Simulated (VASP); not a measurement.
**HgSe (strained zincblende): one PBE single-point calculation in two programs**

```yaml
crystal:
  lattice:
    - [0.00000, 3.12359, 3.04245]
    - [3.12359, 0.00000, 3.04245]
    - [3.12359, 3.12359, 0.00000]
  atoms:
    - { symbol: Hg, position: [0.00000, 0.00000, 0.00000] }
    - { symbol: Se, position: [0.25000, 0.25000, 0.25000] }
```

The two codes use different PAW datasets and cutoffs. VASP's cell holds 18 valence electrons and the unnamed code's 36. The unnamed code's stress includes a Pulay correction; VASP's doesn't.

Cutoffs: 520 eV in VASP, 420 eV in the unnamed code. k meshes: 8×8×8 and 8×8×8.

|  | VASP | unnamed code |
| --- | --- | --- |
| gap between bands v and c | 0.00 eV | 0.00 eV |
| least direct gap | 0.00 eV | 0.00 eV |
| pressure | 1.7 GPa | 1.5 GPa |

Band v is the last that the valence electrons fill when counted band by band, and c is the next. Levels in eV from the top of v, the unnamed code:

```tsv
point	v−1	v	c	c+1
Γ	-0.06	-0.06	0.01	5.53
X	-2.17	-2.17	2.57	3.04
K	-2.66	-1.70	2.89	4.49
L	-0.96	-0.86	1.07	6.17
W	-2.48	-2.26	3.38	5.11
```

VASP:

```tsv
point	v−1	v	c	c+1
Γ	-0.06	-0.06	0.01	5.52
X	-2.17	-2.17	2.56	3.03
K	-2.66	-1.70	2.89	4.50
L	-0.96	-0.86	1.07	6.16
W	-2.48	-2.26	3.38	5.11
```

The PBE single point behind this (2 atoms in its input) took 48 s (wall time) on one MPI rank of Intel Xeon Platinum 8488C. Launch command: `mpirun -np 1 vasp_std`. The host was shared, so the time is rough.
